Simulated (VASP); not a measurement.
Input of a VASP 6.6.1 run:

POSCAR

```
WSe2
1.0
    3.2870051579     -0.0000000152     -0.0000000000
    1.6435025555      2.8466299420      0.0000000000
    0.0000000000      0.0000000000     26.1838419647
  Se              W
     4     2
Direct
     0.9999999990000035    0.9999999990000035    0.3135900610639187
     0.9999999990000035    0.9999999990000035    0.4423029765754261
     0.6666666650000010    0.6666666650000010    0.5581297828209655
     0.6666666650000010    0.6666666650000010    0.6868713230531627
     0.3333333320000023    0.3333333320000023    0.3780126781640550
     0.9999999979999998    0.9999999979999998    0.6224856466224692
```

INCAR.step1

```
ALGO = Normal
DIPOL = 0.5 0.5 0.500
EDIFF = 1E-8
EDIFFG = -0.002
ENCUT = 250
GGA = PE
IBRION = 2
IDIPOL = 3
ISIF = 2
ISMEAR = 0
IVDW = 12
LASPH = T
LCHARG = F
LDIPOL = T
LREAL = F
LWAVE = F
NELM = 100
NSW = 40
PREC = Accurate
SIGMA = 0.05
```

Contents of INCAR.step2:

```
ALGO = Normal
DIPOL = 0.5 0.5 0.500
EDIFF = 1E-8
ENCUT = 250
GGA = PE
IBRION = 6
IDIPOL = 3
ISIF = 2
ISMEAR = 0
IVDW = 12
LASPH = T
LCHARG = F
LDIPOL = T
LREAL = F
LWAVE = F
NELM = 100
NFREE = 2
NSW = 1
POTIM = 0.015
PREC = Accurate
SIGMA = 0.05
```

Contents of KPOINTS:

```
k-points
0
Gamma
  12 12 1
```

Potentials or basis: VASP PAW PBE potentials, release 64 (Se, W_sv).

Launch:

```console
$ cat potpaw_PBE.64/Se/POTCAR potpaw_PBE.64/W_sv/POTCAR > POTCAR
$ cp INCAR.step1 INCAR
$ mpirun -np 1 vasp_std > vasp.out
$ cp CONTCAR POSCAR
$ cp INCAR.step2 INCAR
$ mpirun -np 1 vasp_std > vasp.out
```

(1) Predict the highest phonon frequency at Γ, LO-TO splitting left out.

(2) Predict the dispersion energy per atom.

## Answers

(1) 305 cm⁻¹.

(2) -0.403 eV.

Timing: the PBE+D3(BJ) phonon run behind this needed 29 min on one MPI rank of Intel Xeon 6975P-C (Granite Rapids). The host was shared with other jobs.
